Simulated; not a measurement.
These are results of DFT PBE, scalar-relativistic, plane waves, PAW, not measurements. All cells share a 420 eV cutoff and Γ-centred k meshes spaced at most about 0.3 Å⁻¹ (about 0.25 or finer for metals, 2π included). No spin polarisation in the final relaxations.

These are static total energies at zero pressure.

Two forms of SnGeTe3 were relaxed alike.

A.

```cif
data_structure
_symmetry_space_group_name_H-M 'R32:H'
_symmetry_Int_Tables_number 155
_cell_length_a 8.1603
_cell_length_b 8.1603
_cell_length_c 9.3811
_cell_angle_alpha 90.000
_cell_angle_beta 90.000
_cell_angle_gamma 120.000
_cell_volume 540.99
loop_
_atom_site_label
_atom_site_type_symbol
_atom_site_symmetry_multiplicity
_atom_site_Wyckoff_symbol
_atom_site_fract_x
_atom_site_fract_y
_atom_site_fract_z
_atom_site_occupancy
Sn1 Sn 3 b 0.00000 0.00000 0.50000 1
Ge1 Ge 3 a 0.00000 0.00000 0.00000 1
Te1 Te 9 e 0.62195 0.62195 0.50000 1
```

B.

```cif
data_structure
_symmetry_space_group_name_H-M 'P6/mmm'
_symmetry_Int_Tables_number 191
_cell_length_a 6.4332
_cell_length_b 6.4332
_cell_length_c 5.4650
_cell_angle_alpha 90.000
_cell_angle_beta 90.000
_cell_angle_gamma 120.000
_cell_volume 195.88
loop_
_atom_site_label
_atom_site_type_symbol
_atom_site_symmetry_multiplicity
_atom_site_Wyckoff_symbol
_atom_site_fract_x
_atom_site_fract_y
_atom_site_fract_z
_atom_site_occupancy
Sn1 Sn 1 a 0.00000 0.00000 0.00000 1
Ge1 Ge 1 b 0.00000 0.00000 0.50000 1
Te1 Te 3 f 0.50000 0.00000 0.00000 1
```

Task: Which form is favoured at zero pressure, and by what margin per atom?

Result: A is lower, by 0.41 eV/atom. A has space group R32 (No. 155), 36.1 Å³/atom and no gap on its mesh; B has space group P6/mmm (No. 191), 39.2 Å³/atom and no gap. The shortest distance is 3.00 Å (Ge–Te) in A and 2.73 Å (Sn–Ge) in B. The denser one is the lower, and pressure would at first widen the difference. Even the lower one lies +0.11 eV/atom against the reference forms of the elements (uncorrected), so neither is stable at this level. In A, around Sn lie 3 Te at 3.09 Å; around Ge lie 6 Te at 3.00 Å; Te is surrounded by 2 Ge at 3.00 Å, 1 Sn at 3.09 Å and 2 Te at 3.19 Å. In B, around Sn lie 2 Ge at 2.73 Å and 6 Te at 3.22 Å; Ge is surrounded by 2 Sn at 2.73 Å; Te is surrounded by 4 Te at 3.22 Å and 2 Sn at 3.22 Å. Both come from invented guesses. A third cell relaxed alike, in P4mm, lies 65 meV/atom below the lower of the two.

Spin–orbit coupling, which can matter for Te, is left out. The zero gap of R32 may come from the functional, which often closes small gaps, or the cell may be a true semimetal. Cells relaxed within their symmetry can be saddle points.

Run times: 3 of the runs behind this (PBE cell relaxation; inputs of 5 atoms) took 2.4 to 8.4 min of wall time each, on one thread of Intel Xeon at 2.5 GHz (Skylake/Cascade Lake). Launch command: `dft run input.yaml --threads 1 --pin off --max-ram 2560MiB --backend cpu --events-out ev --progress --plain --runs-dir out`. The hosts were shared, so the times are rough. The program was a development build.
